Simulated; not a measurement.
Is this La2S3 structure stable?

The structure comes from a generated guess, relaxed at this level; another structure or a mixture of phases may lie lower.

All numbers below come from DFT PBE, scalar-relativistic, plane waves, PAW. The final run on the 5-atom cell used 420 eV, a Γ-centred 6×6×4 mesh, 0.02 eV smearing and no spin polarisation.

```cif
data_structure
_symmetry_space_group_name_H-M 'P-3m1'
_symmetry_Int_Tables_number 164
_cell_length_a 4.6516
_cell_length_b 4.6516
_cell_length_c 7.1764
_cell_angle_alpha 90.000
_cell_angle_beta 90.000
_cell_angle_gamma 120.000
_cell_volume 134.48
loop_
_atom_site_label
_atom_site_type_symbol
_atom_site_symmetry_multiplicity
_atom_site_Wyckoff_symbol
_atom_site_fract_x
_atom_site_fract_y
_atom_site_fract_z
_atom_site_occupancy
La1 La 2 d 0.33333 0.66667 0.24037 1
S1 S 2 d 0.33333 0.66667 0.64720 1
S2 S 1 a 0.00000 0.00000 0.00000 1
```

Energies over the elements count from the elements' standard structures at the same level, with no fitted energy shifts.

**Question.** These tests were run: energy against the elements; random kick, then relaxation without symmetry; phonons on a 2×2×1 q mesh; elastic tensor. What do they show?

**Answer.**

```json
{"test": "energy against the elements", "result": "−2.159 eV/atom"}
{"test": "random kick, then relaxation without symmetry", "result": "returns"}
{"test": "phonons on a 2×2×1 q mesh", "result": "no imaginary mode on the mesh"}
{"test": "elastic tensor", "result": "least eigenvalue 9 GPa"}
```

It fails none of these tests. Other phases of the system weren't compared here, so this isn't yet thermodynamic stability.

The reference form of S is held partly by dispersion forces, which this level lacks. The kick test ran on a coarse mesh. The run for the phonons used a 6×6×4 k mesh. The run for the elastic tensor used a 6×6×4 k mesh.

Wall time of the runs, where recorded: PBE single point (5 atoms), 3 s; PBE cell relaxation (3 runs, 5 atoms), 9.6 to 26 s each; PBE elastic-constant run (5 atoms), 3.9 min; PBE phonon run, 6.2 min. They ran on one thread of Arm Neoverse V2. Launch command: `dft run input.yaml --threads 1 --pin off --max-ram 2560MiB --backend cpu --events-out ev --progress --plain --runs-dir out`. The times give a sense of scale, and aren't a controlled comparison. The hosts were shared, so the times are rough. The program was a development build.
